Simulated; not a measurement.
These are results of DFT PBE, scalar-relativistic, plane waves, PAW, and for the lanthanide a 4f-in-core norm-conserving potential, not measurements. Settings: cutoff 690 eV, Γ-centred meshes spaced at most about 0.3 Å⁻¹, and about 0.25 Å⁻¹ or finer for metals (2π included), Gaussian smearing. No spin polarisation.

Temperature and zero-point effects are left out.

Compare these two cells of Tb₄S, each relaxed at this level.

A.

```xyz
5
Lattice="5.5553 0.0000 0.0000 0.0000 5.5553 0.0000 0.0000 0.0000 5.5553" Properties=species:S:1:pos:R:3 pbc="T T T"
Tb    0.0000    0.0000    0.0000
Tb    2.7776    0.0000    0.0000
Tb    0.0000    2.7776    0.0000
Tb    0.0000    0.0000    2.7776
S     2.7776    2.7776    2.7776
```

B.

```xyz
5
Lattice="5.3145 0.0000 0.0000 0.0000 5.3145 0.0000 0.0000 0.0000 5.3145" Properties=species:S:1:pos:R:3 pbc="T T T"
Tb    2.6572    0.0000    0.0000
Tb    0.0000    2.6572    0.0000
Tb    0.0000    0.0000    2.6572
Tb    2.6572    2.6572    2.6572
S     0.0000    0.0000    0.0000
```

**Question.** Which arrangement of the elements on these sites is preferred, and by what margin?

**Answer.** B is lower, by 1.48 eV/atom. The two share one framework of sites and differ in which element sits where. A has space group Pm-3m (No. 221), 34.3 Å³/atom and no gap on its mesh; B has space group Pm-3m (No. 221), 30.0 Å³/atom and no gap. Counting Tb atoms around S (those within 1.25 times the shortest such distance or 1.15 times the sum of covalent radii, 1.27 where that leaves under three; a plus sign parts nearer from farther groups; the shortest distance is added where it exceeds 1.18 times the sum of covalent radii), A has S 12+8 from 3.9 Å and B has S 6. The denser one is the lower, and pressure would at first widen the difference. Both come from invented guesses.

The lanthanide is trivalent by construction, without f bands, f moments or other valences.
